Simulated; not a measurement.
**Li6ZrN: a bulk modulus from differences**

It was reached by relaxing an invented guess, and it needn't be the stable form of this composition.

Computed with DFT PBE, scalar-relativistic, plane waves, PAW. The final run on the 16-atom cell used 420 eV, a Γ-centred 10×10×2 mesh, 0.10 eV smearing and no spin polarisation.

```cif
data_structure
_symmetry_space_group_name_H-M 'P 1'
_symmetry_Int_Tables_number 1
_cell_length_a 3.2168
_cell_length_b 3.2168
_cell_length_c 27.7553
_cell_angle_alpha 90.000
_cell_angle_beta 90.000
_cell_angle_gamma 90.000
_cell_volume 287.21
loop_
_atom_site_label
_atom_site_type_symbol
_atom_site_fract_x
_atom_site_fract_y
_atom_site_fract_z
_atom_site_occupancy
Li1 Li 0.00000 0.50000 0.82031 1
Li2 Li 0.00000 0.50000 0.67734 1
Li3 Li 0.50000 0.00000 0.17969 1
Li4 Li 0.50000 0.00000 0.32266 1
Li5 Li 0.50000 0.00000 0.88690 1
Li6 Li 0.00000 0.50000 0.11310 1
Li7 Li 0.50000 0.00000 0.74738 1
Li8 Li 0.50000 0.00000 0.60633 1
Li9 Li 0.50000 0.00000 0.46488 1
Li10 Li 0.00000 0.50000 0.39367 1
Li11 Li 0.00000 0.50000 0.25262 1
Li12 Li 0.00000 0.50000 0.53512 1
Zr1 Zr 0.50000 0.00000 0.04000 1
Zr2 Zr 0.00000 0.50000 0.96000 1
N1 N 0.50000 0.00000 0.95994 1
N2 N 0.00000 0.50000 0.04006 1
```

The cell was set to several volumes, with shape and atoms relaxed at each where symmetry leaves them free. Pressure is positive in compression, and energies count from the lowest row. No row has a gap on its mesh.

```
row  V (Å³/atom)  P (GPa)  ΔE (meV/atom)
  1       15.797     3.12           17.7
  2       16.335        ?              ?
  3       16.874     1.22            3.7
  4       17.412     0.58            0.9
  5       17.951    -0.02            0.0
  6       18.489    -0.52            0.9
  7       19.028    -1.00            3.4
```

Problem. Find B = −V·ΔP/ΔV from rows 4 and 6 and from rows 1 and 3, and from the two its slope B′ and its value B0 at zero pressure.

Solution. Rows 4 and 6 give −(17.412 + 18.489)/2 × (-0.52 − (0.58))/(18.489 − 17.412) = 18.3 GPa at a mean pressure of 0.03 GPa. Rows 1 and 3 give −(15.797 + 16.874)/2 × (1.22 − (3.12))/(16.874 − 15.797) = 28.8 GPa at a mean pressure of 2.17 GPa. So B′ = (28.8 − 18.3)/(2.17 − (0.03)) = 4.91 and B0 = 18.3 − 4.91 × (0.03) = 18.2 GPa. A third-order Birch–Murnaghan fit to all the energies gives B0 = 17.5 GPa and B′ = 5.3.

Problem. Estimate the pressure and energy of row 2.

Solution. From row 5, V0 = 17.951 × (1 + (-0.02)/18.2) = 17.931 Å³/atom. Murnaghan's form P = (B0/B′)·[(V0/V)^B′ − 1] gives (18.2/4.91) × [(17.931/16.335)^4.91 − 1] = 2.15 GPa; the computed pressure is 2.06 GPa, so the estimate is off by +0.09 GPa. The work of compression from row 3, with the mean of the two pressures, gives ΔE = 3.7 + (2.15 + 1.22)/2 × (16.874 − 16.335)/160.2 × 1000 = 9.4 meV/atom (1 eV/Å³ = 160.2 GPa); the computed value is 9.1 meV/atom.

All volumes keep the k mesh of the relaxed cell. A later test with randomly moved atoms came back to the same energy, though modes that don't fit the test's cell weren't probed.

Wall times with 16 atoms in the input, where recorded: PBE cell relaxation (2 runs), 2 to 6.3 min each; PBE fixed-volume relaxation (6 runs), 4.3 to 7 min each. They ran on one thread of Intel Xeon Platinum 8259CL (Skylake/Cascade Lake). Launch command: `dft run input.yaml --threads 1 --pin off --max-ram 2560MiB --backend cpu --events-out ev --progress --plain --runs-dir out`. This isn't a like-for-like benchmark. The hosts were shared, and the program was a development build.
